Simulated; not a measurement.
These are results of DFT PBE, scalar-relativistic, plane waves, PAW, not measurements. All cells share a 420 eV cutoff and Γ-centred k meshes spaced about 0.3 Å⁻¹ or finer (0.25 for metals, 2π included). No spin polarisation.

All energies are static (0 K, no zero-point motion).

Two forms of Mg₅Te₃ were relaxed alike.

A.

```cif
data_structure
_symmetry_space_group_name_H-M 'P4/mmm'
_symmetry_Int_Tables_number 123
_cell_length_a 3.9097
_cell_length_b 3.9097
_cell_length_c 13.2695
_cell_angle_alpha 90.000
_cell_angle_beta 90.000
_cell_angle_gamma 90.000
_cell_volume 202.84
loop_
_atom_site_label
_atom_site_type_symbol
_atom_site_symmetry_multiplicity
_atom_site_Wyckoff_symbol
_atom_site_fract_x
_atom_site_fract_y
_atom_site_fract_z
_atom_site_occupancy
Mg1 Mg 2 g 0.00000 0.00000 0.87519 1
Mg2 Mg 2 g 0.00000 0.00000 0.38025 1
Mg3 Mg 1 c 0.50000 0.50000 0.00000 1
Te1 Te 2 h 0.50000 0.50000 0.21640 1
Te2 Te 1 d 0.50000 0.50000 0.50000 1
```

B.

```cif
data_structure
_symmetry_space_group_name_H-M 'Pmmm'
_symmetry_Int_Tables_number 47
_cell_length_a 4.1196
_cell_length_b 4.3711
_cell_length_c 11.2300
_cell_angle_alpha 90.000
_cell_angle_beta 90.000
_cell_angle_gamma 90.000
_cell_volume 202.22
loop_
_atom_site_label
_atom_site_type_symbol
_atom_site_symmetry_multiplicity
_atom_site_Wyckoff_symbol
_atom_site_fract_x
_atom_site_fract_y
_atom_site_fract_z
_atom_site_occupancy
Mg1 Mg 1 c 0.00000 0.00000 0.50000 1
Mg2 Mg 1 a 0.00000 0.00000 0.00000 1
Mg3 Mg 1 f 0.50000 0.50000 0.00000 1
Mg4 Mg 2 r 0.00000 0.50000 0.73296 1
Te1 Te 2 s 0.50000 0.00000 0.80329 1
Te2 Te 1 h 0.50000 0.50000 0.50000 1
```

Question: Which is lower in energy, and by how much?

Answer: B is lower, by 33 meV/atom. A has space group P4/mmm (No. 123), 25.4 Å³/atom and no gap on its mesh; B has space group Pmmm (No. 47), 25.3 Å³/atom and no gap. Counting Te atoms around Mg (those within 1.25 times the shortest such distance or 1.15 times the sum of covalent radii, 1.27 where that leaves under three; a plus sign parts nearer from farther groups; a slash parts the counts of unlike sites), A has Mg 2/4/4+4 and B has Mg 4/6. In A, Mg on a site of symmetry 4mm is surrounded by 4 Te at 3.02 Å, 6 Mg at 3.22–3.39 Å and 4 Mg at 3.91 Å; Mg on a second site of symmetry 4mm is surrounded by 1 Mg at 3.18 Å, 4 Te at 3.19 Å, 1 Mg at 3.39 Å, 4 Te at 3.52 Å and 4 Mg at 3.91 Å; around Te on a site of symmetry 4mm lie 5 Mg at 2.87–3.02 Å, 4 Mg at 3.52 Å and 5 Te at 3.76–3.91 Å; 2 more sites not described. In B, around Mg on a site of symmetry mmm lie 4 Te at 3.00 Å and 4 Mg at 3.41 Å; Mg on a second site of symmetry mmm has 4 Mg at 3.00 Å, 4 Te at 3.02 Å and 4 Mg at 3.71 Å; Te on a site of symmetry mm2 is surrounded by 8 Mg at 3.02–3.11 Å; 3 more sites not described. Both come from trial cells of a structure search, whose lowest cell (R3m, 30.4 Å³/atom) lies 14 meV/atom below the lower of the two.

These runs have no spin–orbit coupling, which can matter for Te. Cells relaxed within their symmetry can be saddle points. Some structure types and database cells were kept out of the candidates from the start, so a known form may be missing.

Run times: 3 of the runs behind this (PBE cell relaxation; inputs of 8 atoms) took 2.9 to 6.5 min of wall time each, on one thread of Intel Xeon Platinum 8259CL (Skylake/Cascade Lake). Launch command: `dft run input.yaml --threads 1 --pin off --max-ram 2560MiB --backend cpu --events-out ev --progress --plain --runs-dir out`. The hosts were shared, and the program was a development build.
